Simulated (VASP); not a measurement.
TaO2:

```xyz
3
Lattice="1.5280 0.8822 4.6198 -1.5280 0.8822 4.6198 0.0000 -1.7644 4.6198" Properties=species:S:1:pos:R:3 pbc="T T T"
Ta    0.0000    0.0000    0.0000
O     0.0000    0.0000    3.4926
O     0.0000    0.0000   10.3669
```

The cell was built by a generator and needn't be a form met in nature.

Base run:

| Property | Result |
| --- | --- |
| Program | VASP 6.6.1 |
| Functional | LDA |
| Potentials or basis | VASP PAW LDA potentials, release 64 (Ta_pv, O) |
| Cutoff | 520 eV |
| k mesh | 7 × 7 × 7 |
| Occupations | gaussian, width 0.05 eV |
| Spin | collinear spin, ferromagnetic start |
| Starting moments | [0.5, 0.0, 0.0] μB |
| Fixed moment | 2 μB |
| Hubbard terms | Ta d U = 2 eV |

Its results: pressure 2.3 GPa; net moment 2.00 μB per cell; site moments Ta +0.98; O +0.31 μB; largest force 0.072 eV/Å.

Q: The run is repeated on the same cell with these changes: fixed moment from 2 μB to none. What comes out?

A: Pressure -9.2 GPa; net moment 0.13 μB per cell; site moments Ta +0.10; O +0.01 μB; largest force 0.872 eV/Å.

Caveats: the moment is held away from its start (some runs); the total moment is fixed, so each spin has its own Fermi level (some runs).

Of two timed runs behind this (LDA+U single point; inputs of 3 atoms), the shorter needed 59 s of wall time and the longer 71 s, on one MPI rank of Intel Xeon Platinum 8488C (Sapphire Rapids). Launch command: `mpirun -np 1 vasp_std > vasp.out`. The hosts were shared with other jobs, which can slow a run.
